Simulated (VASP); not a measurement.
# Al2GaN3 (P6_3mc) in VASP: a series of runs

The runs below take Al2GaN3 through relaxation of cell and atoms, single point, with PBE, r2SCAN.

All numbers are computed with VASP 6.6.1; they aren't measurements. Logs are shortened: lines on timing, memory, paths and dates and some standing lists are left out, and cuts for length are marked.

**1. Starting point**

It takes space group P6_3mc (No. 186, hexagonal). Conventional cell: a = 3.156 Å, b = 3.156 Å, c = 15.296 Å, α = 90.00°, β = 90.00°, γ = 120.00°. Al (site symmetry 3m) has 4 N at 1.91 Å as nearest neighbours. Al (site symmetry 3m) is surrounded by 4 N at 1.91 to 1.92 Å. Ga (site symmetry 3m) is surrounded by 4 N at 1.94 to 1.98 Å. N (site symmetry 3m) has 3 Al at 1.91 Å and 1 Ga at 1.98 Å as nearest neighbours. N (site symmetry 3m) is surrounded by 4 Al at 1.91 to 1.92 Å. N (site symmetry 3m) is surrounded by 1 Al at 1.91 Å and 3 Ga at 1.94 Å.

The cell was built by a generator and needn't be a form met in nature.

**2. Relaxation of cell and atoms, PBE**

INCAR

```
PREC     = Accurate       # precision mode
ENCUT    = 520            # plane-wave cutoff, eV
EDIFF    = 1E-6           # SCF threshold, eV
ISMEAR   = 0              # smearing method
SIGMA    = 0.03           # smearing width, eV
LREAL    = False          # projectors in reciprocal space
LASPH    = True           # aspherical terms in the spheres
NELM     = 120            # most SCF steps
ALGO     = Normal         # electronic algorithm
ISIF     = 3              # what is computed and relaxed
LWAVE    = False          # write WAVECAR
LCHARG   = False          # write CHGCAR
GGA      = PE             # functional
IBRION   = 2              # ionic algorithm
NSW      = 90             # ionic steps
EDIFFG   = -0.01          # ionic threshold
KPAR     = 4
```

KPOINTS

```
regular mesh
0
Gamma
  10 10 2
```

POSCAR

```
Al2GaN3
1.0
    3.1559237100      0.0000000000      0.0000000000
   -1.5779618600      2.7331101100      0.0000000000
    0.0000000000      0.0000000000     15.2960000000
Al Ga N
4 2 6
Direct
    0.6666666700      0.3333333300      0.1683446700
    0.6666666700      0.3333333300      0.8317860900
    0.3333333300      0.6666666700      0.6683446700
    0.3333333300      0.6666666700      0.3317860900
    0.3333333300      0.6666666700      0.0007191400
    0.6666666700      0.3333333300      0.5007191400
    0.3333333300      0.6666666700      0.1304262600
    0.3333333300      0.6666666700      0.7932139100
    0.6666666700      0.3333333300      0.9565245800
    0.6666666700      0.3333333300      0.6304262600
    0.6666666700      0.3333333300      0.2932139100
    0.3333333300      0.6666666700      0.4565245800
```

Potentials or basis: VASP PAW PBE potentials, release 64 (Al, Ga_d, N).

Command:

```
cat potpaw_PBE.64/Al/POTCAR potpaw_PBE.64/Ga_d/POTCAR potpaw_PBE.64/N/POTCAR > POTCAR
mpirun -np 4 vasp_std > vasp.out
```

OUTCAR:

```text
PREC = Accurate
   ENCUT = 520
   EDIFF = 1E-6
   ISMEAR = 0
   LREAL = False
   LASPH = True
   NELM = 120
   ISIF = 3
   GGA = PE
   IBRION = 2
   NSW = 90
   EDIFFG = -0.01

 ion  position               nearest neighbor table
   1  0.667  0.333  0.168-  11 1.91   7 1.91   7 1.91   7 1.91   4 3.09   4 3.09   4 3.09
   2  0.667  0.333  0.832-   9 1.91   8 1.92   8 1.92   8 1.92   3 3.09   3 3.09   3 3.09
   3  0.333  0.667  0.668-   8 1.91  10 1.91  10 1.91  10 1.91   2 3.09   2 3.09   2 3.09
   4  0.333  0.667  0.332-  12 1.91  11 1.92  11 1.92  11 1.92   1 3.09   1 3.09   1 3.09
   5  0.333  0.667  0.001-   9 1.94   9 1.94   9 1.94   7 1.98
   6  0.667  0.333  0.501-  12 1.94  12 1.94  12 1.94  10 1.98
   7  0.333  0.667  0.130-   1 1.91   1 1.91   1 1.91   5 1.98
   8  0.333  0.667  0.793-   3 1.91   2 1.92   2 1.92   2 1.92
   9  0.667  0.333  0.957-   2 1.91   5 1.94   5 1.94   5 1.94
  10  0.667  0.333  0.630-   3 1.91   3 1.91   3 1.91   6 1.98
  11  0.667  0.333  0.293-   1 1.91   4 1.92   4 1.92   4 1.92
  12  0.333  0.667  0.457-   4 1.91   6 1.94   6 1.94   6 1.94

  LATTYP: Found a hexagonal cell.
 ALAT       =     3.1559237100
 C/A-ratio  =     4.8467584788

  Lattice vectors:

 A1 = (   3.1559237100,   0.0000000000,   0.0000000000)
 A2 = (  -1.5779618600,   2.7331101100,   0.0000000000)
 A3 = (   0.0000000000,   0.0000000000,  15.2960000000)

Analysis of symmetry for initial positions (statically):
=====================================================================
 Subroutine PRICEL returns:
 Original cell was already a primitive cell.

 Routine SETGRP: Setting up the symmetry group for a
 hexagonal supercell.

 Subroutine GETGRP returns: Found 12 space group operations
 (whereof  6 operations were pure point group operations)
 out of a pool of 24 trial point group operations.

The static configuration has the point symmetry C_3v.
 The point group associated with its full space group is C_6v.

Analysis of symmetry for dynamics (positions and initial velocities):
=====================================================================
 Subroutine PRICEL returns:
 Original cell was already a primitive cell.

 Routine SETGRP: Setting up the symmetry group for a
 hexagonal supercell.

 Subroutine GETGRP returns: Found 12 space group operations
 (whereof  6 operations were pure point group operations)
 out of a pool of 24 trial point group operations.

The dynamic configuration has the point symmetry C_3v.
 The point group associated with its full space group is C_6v.

 Subroutine INISYM returns: Found 12 space group operations
 (whereof  6 operations are pure point group operations),
 and found     1 'primitive' translations

----------------------------------------------------------------------------------------

                                     Primitive cell

  volume of cell :     131.9354

  direct lattice vectors                    reciprocal lattice vectors
     3.155923710  0.000000000  0.000000000     0.316864440  0.182941770  0.000000000
    -1.577961860  2.733110110  0.000000000     0.000000000  0.365883539  0.000000000
     0.000000000  0.000000000 15.296000000     0.000000000  0.000000000  0.065376569

  length of vectors
     3.155923710  3.155923717 15.296000000     0.365883540  0.365883539  0.065376569

  position of ions in fractional coordinates (direct lattice)
     0.666666670  0.333333330  0.168344670
     0.666666670  0.333333330  0.831786090
     0.333333330  0.666666670  0.668344670
     0.333333330  0.666666670  0.331786090
     0.333333330  0.666666670  0.000719140
     0.666666670  0.333333330  0.500719140
     0.333333330  0.666666670  0.130426260
     0.333333330  0.666666670  0.793213910
     0.666666670  0.333333330  0.956524580
     0.666666670  0.333333330  0.630426260
     0.666666670  0.333333330  0.293213910
     0.333333330  0.666666670  0.456524580

  ion indices of the primitive-cell ions
   primitive index   ion index
                 1           1
                 2           2
                 3           3
                 4           4
                 5           5
                 6           6
                 7           7
                 8           8
                 9           9
                10          10
                11          11
                12          12

----------------------------------------------------------------------------------------

 KPOINTS: regular mesh

Automatic generation of k-mesh.
 Grid dimensions read from file:
 generate k-points for:   10   10    2

 Generating k-lattice:

  Cartesian coordinates                     Fractional coordinates (reciprocal lattice)
     0.031686444  0.018294177  0.000000000     0.100000000  0.000000000  0.000000000
     0.000000000  0.036588354  0.000000000     0.000000000  0.100000000  0.000000000
     0.000000000  0.000000000  0.032688285     0.000000000  0.000000000  0.500000000

  Length of vectors
     0.036588354  0.036588354  0.032688285

  Shift w.r.t. Gamma in fractional coordinates (k-lattice)
     0.000000000  0.000000000  0.000000000

 Subroutine IBZKPT returns following result:
 ===========================================

 Found     28 irreducible k-points:

 Following reciprocal coordinates:
            Coordinates               Weight
  0.000000  0.000000  0.000000      1.000000
  0.100000  0.000000  0.000000      6.000000
  0.200000  0.000000  0.000000      6.000000
  0.300000  0.000000  0.000000      6.000000
  0.400000 -0.000000  0.000000      6.000000
  0.500000  0.000000  0.000000      3.000000
[... 16 lines left out ...]
  0.300000  0.100000  0.500000     12.000000
  0.400000  0.100000  0.500000     12.000000
 [... further k-points ...]
   k-points           NKPTS =     28   k-points in BZ     NKDIM =     28   number of bands    NBANDS=     41
   number of dos      NEDOS =    301   number of ions     NIONS =     12
   total plane-waves  NPLWV =  69120
   dimension x,y,z NGX =    24 NGY =   24 NGZ =  120
   dimension x,y,z NGXF=    48 NGYF=   48 NGZF=  240
   ions per type =               4   2   6
   NGX,Y,Z   is equivalent  to a cutoff of  12.64, 12.64, 13.04 a.u.
   NGXF,Y,Z  is equivalent  to a cutoff of  25.29, 25.29, 26.08 a.u.
 SYSTEM =  unknown system
   PREC   = accura    normal or accurate (medium, high low for compatibility)
   ISTART =      0    job   : 0-new  1-cont  2-samecut
   ICHARG =      2    charge: 1-file 2-atom 10-const
   ISPIN  =      1    spin polarized calculation?
   LNONCOLLINEAR =      F non collinear calculations
   LSORBIT =      F    spin-orbit coupling
   LASPH  =      T    aspherical Exc in radial PAW
   ENCUT  =  520.0 eV  38.22 Ry    6.18 a.u.   5.87  5.87 28.44*2*pi/ulx,y,z
   NELM   =    120;   NELMIN=  2; NELMDL= -5     # of ELM steps
   EDIFF  = 0.1E-05   stopping-criterion for ELM
   LREAL  =      F    real-space projection
   EDIFFG = -.1E-01   stopping-criterion for IOM
   NSW    =     90    number of steps for IOM
   IBRION =      2    ionic relax: 0-MD 1-quasi-New 2-CG
   NFREE  =      1    steps in history (QN), initial steepest desc. (CG)
   ISIF   =      3    stress and relaxation
   ISYM   =      2    0-nonsym 1-usesym 2-fastsym
   POTIM  = 0.5000    time-step for ionic-motion
   TEBEG  =    0.0;   TEEND  =   0.0 temperature during run
   PSTRESS=    0.0 pullay stress
   NELECT =      68.0000    total number of electrons
   NUPDOWN=      -1.0000    fix difference up-down
   EMIN   =  10.00;   EMAX   =-10.00  energy-range for DOS
   EFERMI =   0.00;   METHOD = LEGACY
   ISMEAR =     0;   SIGMA  =   0.03  broadening in eV -4-tet -1-fermi 0-gaus
   EFERMI_NEDOS =   21; number of points for ismear=-14 and -15
   IALGO  =     38    algorithm
   IMIX   =      4    mixing-type and parameters
     AMIX     =   0.40;   BMIX     =  1.00
     AMIX_MAG =   1.60;   BMIX_MAG =  1.00
  volume/ion in A,a.u.               =      10.99        74.20
  Fermi-wavevector in a.u.,A,eV,Ry     =   1.312575  2.480406 23.440823  1.722852
  Thomas-Fermi vector in A             =   2.442957
   LORBIT       =      0    0 simple, 1 ext, 2 COOP (PROOUT), +10 PAW based schemes
   GGA     = PE    functional components
   LHFCALC =     F    Hartree Fock is set to
   AEXX    =    0.0000 exact exchange contribution
   IVDW    =     0    specifies the selected vdW correction
   LEPSILON=     F    determine dielectric tensor
   LRPA    =     F    only Hartree local field effects (RPA)
 conjugate gradient relaxation of ions
 non-spin polarized calculation
 Gauss-broadening in eV      SIGMA  =   0.03
  energy-cutoff  :      520.00
  volume of cell :      131.94
 maximum number of plane-waves:      3580
 NGX is ok and might be reduce to    24
   NGX = 11   NGY = 11   NGZ = 57

--------------------------------------- Ionic step        1  -------------------------------------------

 number of electron      68.0000027 magnetization

 Free energy of the ion-electron system (eV)
  ---------------------------------------------------
  ext. energy  EPLUGINS =         0.00000000
  ---------------------------------------------------
  free energy    TOTEN  =       -83.79131058 eV

  energy without entropy =      -83.79131058  energy(sigma->0) =      -83.79131058

------------------------ aborting loop because EDIFF is reached ----------------------------------------

  FORCE on cell =-STRESS in cart. coord.  units (eV):
  Direction    XX          YY          ZZ          XY          YZ          ZX
  --------------------------------------------------------------------------------------
  -------------------------------------------------------------------------------------
  Total        0.1603103      0.1603103      0.2375115     -0.0000000      0.0000000      0.0000000
  in kB        1.9467510      1.9467510      2.8842553     -0.0000000      0.0000000      0.0000000
  external PRESSURE =       2.2592525 kB  Pullay stress =       0.0000000 kB
[... 169 lines left out ...]
  energy  without entropy=      -83.7914868124  energy(sigma->0) =      -83.79148681

--------------------------------------- Ionic step        5  -------------------------------------------

 number of electron      68.0000029 magnetization

 Free energy of the ion-electron system (eV)
  ---------------------------------------------------
  ext. energy  EPLUGINS =         0.00000000
  ---------------------------------------------------
  free energy    TOTEN  =       -83.79149842 eV

  energy without entropy =      -83.79149842  energy(sigma->0) =      -83.79149842

 E-fermi :   5.9161     XC(G=0): -11.0777

 val. band max:        5.7349837107   @ k =   0.0000   0.0000   0.0000
 cond. band min:       8.7708208197   @ k =   0.0000   0.0000   0.0000
 fundamental gap:      3.0358371090
 Fermi energy:         5.9161138843

 k-point     1 :       0.0000    0.0000    0.0000
  band No.  band energies     occupation
      1      -9.6978      2.00000
      2      -9.4590      2.00000
      3      -9.2301      2.00000
      4      -8.8648      2.00000
      5      -8.1984      2.00000
      6      -8.1736      2.00000
[... 1045 lines left out ...]
     40      11.8892      0.00000
     41      13.2994      0.00000

 [... further k-points ...]

------------------------ aborting loop because EDIFF is reached ----------------------------------------

  FORCE on cell =-STRESS in cart. coord.  units (eV):
  Direction    XX          YY          ZZ          XY          YZ          ZX
  --------------------------------------------------------------------------------------
  -------------------------------------------------------------------------------------
  Total       -0.0294510     -0.0294510     -0.0273559      0.0000000      0.0000000     -0.0000000
  in kB       -0.3571328     -0.3571328     -0.3317269      0.0000000      0.0000000     -0.0000000
  external PRESSURE =      -0.3486642 kB  Pullay stress =       0.0000000 kB
[... 27 lines left out ...]
  FREE ENERGIE OF THE ION-ELECTRON SYSTEM (eV)
  ---------------------------------------------------
  free  energy   TOTEN  =       -83.7914984190 eV

  energy  without entropy=      -83.7914984190  energy(sigma->0) =      -83.79149842

 reached required accuracy - stopping structural energy minimisation
```

Run time: 53 s. Hardware: 4 MPI ranks of AMD EPYC 9R45 (Zen 5), shared host; peak memory 0.31 GiB.

Results:

```yaml
Free_energy: -83.7915 eV
Relaxed_volume: 11.01 Å³/atom
Relaxed_cell: a = 3.157 Å, b = 3.157 Å, c = 15.305 Å, α = 90.00°, β = 90.00°, γ = 120.00°
Space_group_after_relaxing_to_0.05_Å: P6_3mc (No. 186)
Energy_gained_by_relaxing: 0.0 meV/atom
Ionic_steps: 5
Pressure_after_relaxing: 0.0 GPa
Largest_force_after_relaxing: 0.003 eV/Å
Band_gap_on_the_k_mesh: 3.04 eV, direct
```

Forces on the atoms (eV/Å):
```
Al   0.000  0.000  0.003
Al   0.000  0.000 -0.001
Al   0.000  0.000  0.003
Al   0.000  0.000 -0.001
Ga   0.000  0.000 -0.002
Ga   0.000  0.000 -0.002
N    0.000  0.000  0.002
N    0.000  0.000  0.002
N    0.000  0.000 -0.003
N    0.000  0.000  0.002
N    0.000  0.000  0.002
N    0.000  0.000 -0.003
```

The path:
| step | energy change (eV) | largest force (eV/Å) | pressure (GPa) | volume (Å³) |
| --- | --- | --- | --- | --- |
| 1 | 0.0000 | 0.0236 | 0.23 | 131.94 |
| 2 | -0.0001 | 0.0187 | -0.27 | 132.23 |
| 3 | -0.0002 | 0.0101 | 0.00 | 132.12 |
| 4 | -0.0002 | 0.0101 | -0.01 | 132.13 |
| 5 | -0.0002 | 0.0035 | -0.03 | 132.12 |

Final structure:
```cif
data_structure
_symmetry_space_group_name_H-M 'P 1'
_symmetry_Int_Tables_number 1
_cell_length_a 3.1572
_cell_length_b 3.1572
_cell_length_c 15.3054
_cell_angle_alpha 90.000
_cell_angle_beta 90.000
_cell_angle_gamma 120.000
_cell_volume 132.12
loop_
_atom_site_label
_atom_site_type_symbol
_atom_site_fract_x
_atom_site_fract_y
_atom_site_fract_z
_atom_site_occupancy
Al1 Al 0.66667 0.33333 0.16841 1
Al2 Al 0.66667 0.33333 0.83175 1
Al3 Al 0.33333 0.66667 0.66841 1
Al4 Al 0.33333 0.66667 0.33175 1
Ga1 Ga 0.33333 0.66667 0.00067 1
Ga2 Ga 0.66667 0.33333 0.50067 1
N1 N 0.33333 0.66667 0.13046 1
N2 N 0.33333 0.66667 0.79323 1
N3 N 0.66667 0.33333 0.95650 1
N4 N 0.66667 0.33333 0.63046 1
N5 N 0.66667 0.33333 0.29323 1
N6 N 0.33333 0.66667 0.45650 1
```

Levels at points of the mesh, in eV from the valence-band top:
```tsv
k point	band 30	band 31	band 32	band 33	band 34	band 35	band 36	band 37	band 38	band 39
(0.00, 0.00, 0.00)	-0.14	-0.04	-0.04	0.00	0.00	3.04	4.22	4.91	5.47	5.82
(0.50, 0.00, 0.00)	-1.46	-1.37	-1.21	-1.21	-0.86	4.18	4.76	5.26	5.38	5.53
(0.00, 0.00, 0.50)	-0.72	-0.02	-0.02	-0.02	-0.02	3.55	3.55	5.30	5.30	5.95
(0.50, 0.00, 0.50)	-1.68	-1.56	-1.56	-0.97	-0.97	4.62	4.62	5.09	5.09	5.59
```

**3. Relaxation of cell and atoms, PBE**

Edit INCAR of step 2 so:

```diff
@@ -2,3 +2,3 @@
 ENCUT    = 520            # plane-wave cutoff, eV
-EDIFF    = 1E-6           # SCF threshold, eV
+EDIFF    = 1E-7           # SCF threshold, eV
 ISMEAR   = 0              # smearing method
@@ -14,4 +14,5 @@
 IBRION   = 2              # ionic algorithm
-NSW      = 90             # ionic steps
-EDIFFG   = -0.01          # ionic threshold
+NSW      = 60             # ionic steps
+EDIFFG   = -0.005         # ionic threshold
+POTIM    = 0.3            # step
 KPAR     = 4
```

KPOINTS is that of step 2.

POSCAR

```
Al2GaN3                                 
1.0
    3.1572031821     -0.0000000000      0.0000000000
   -1.5786015961      2.7342181654     -0.0000000000
    0.0000000000      0.0000000000     15.3054311272
  Al              Ga              N             
     4     2     6
Direct
     0.6666666699999979    0.3333333300000021    0.1684091910847079
     0.6666666699999979    0.3333333300000021    0.8317464675985863
     0.3333333300000021    0.6666666699999979    0.6684091910847079
     0.3333333300000021    0.6666666699999979    0.3317464675985863
     0.3333333300000021    0.6666666699999979    0.0006710384157119
     0.6666666699999979    0.3333333300000021    0.5006710384157118
     0.3333333300000021    0.6666666699999979    0.1304555106019155
     0.3333333300000021    0.6666666699999979    0.7932283976455334
     0.6666666699999979    0.3333333300000021    0.9565040446535497
     0.6666666699999979    0.3333333300000021    0.6304555106019153
     0.6666666699999979    0.3333333300000021    0.2932283976455333
     0.3333333300000021    0.6666666699999979    0.4565040446535497
```

Potentials or basis: VASP PAW PBE potentials, release 64 (Al, Ga_d, N).

Command:

```
cat potpaw_PBE.64/Al/POTCAR potpaw_PBE.64/Ga_d/POTCAR potpaw_PBE.64/N/POTCAR > POTCAR
mpirun -np 4 vasp_std > vasp.out
```

It took 28 s on 4 MPI ranks of AMD EPYC 9R45 (Zen 5), shared host; peak memory 0.3 GiB.

It converged, with:

* Free energy: -83.7916 eV
* Pressure after relaxing: 0.0 GPa
* Largest force after relaxing: 0.003 eV/Å
* Band gap on the k mesh: 3.04 eV, direct

Forces in eV/Å, atoms in the order of the input:
```
Al   0.000  0.000  0.003
Al   0.000  0.000 -0.001
Al   0.000  0.000  0.003
Al   0.000  0.000 -0.001
Ga   0.000  0.000 -0.003
Ga   0.000  0.000 -0.003
N    0.000  0.000  0.002
N    0.000  0.000  0.002
N    0.000  0.000 -0.002
N    0.000  0.000  0.002
N    0.000  0.000  0.002
N    0.000  0.000 -0.002
```

Final structure:
```
CELL_PARAMETERS angstrom
3.15720 0.00000 0.00000
-1.57860 2.73422 0.00000
0.00000 0.00000 15.30543
ATOMIC_POSITIONS crystal
Al 0.66667 0.33333 0.16841
Al 0.66667 0.33333 0.83175
Al 0.33333 0.66667 0.66841
Al 0.33333 0.66667 0.33175
Ga 0.33333 0.66667 0.00067
Ga 0.66667 0.33333 0.50067
N 0.33333 0.66667 0.13046
N 0.33333 0.66667 0.79323
N 0.66667 0.33333 0.95650
N 0.66667 0.33333 0.63046
N 0.66667 0.33333 0.29323
N 0.33333 0.66667 0.45650
```

Levels at points of the mesh, in eV from the valence-band top:
| k point | band 30 | band 31 | band 32 | band 33 | band 34 | band 35 | band 36 | band 37 | band 38 | band 39 |
| --- | --- | --- | --- | --- | --- | --- | --- | --- | --- | --- |
| (0.00, 0.00, 0.00) | -0.14 | -0.04 | -0.04 | 0.00 | 0.00 | 3.04 | 4.22 | 4.91 | 5.47 | 5.82 |
| (0.50, 0.00, 0.00) | -1.46 | -1.36 | -1.21 | -1.20 | -0.85 | 4.18 | 4.76 | 5.26 | 5.38 | 5.53 |
| (0.00, 0.00, 0.50) | -0.72 | -0.02 | -0.02 | -0.02 | -0.02 | 3.55 | 3.55 | 5.30 | 5.30 | 5.95 |
| (0.50, 0.00, 0.50) | -1.68 | -1.56 | -1.56 | -0.97 | -0.97 | 4.62 | 4.62 | 5.10 | 5.10 | 5.59 |

Caveat: the relaxation stopped at its first step, so nothing moved.

(Continued in part 2 of 2.)
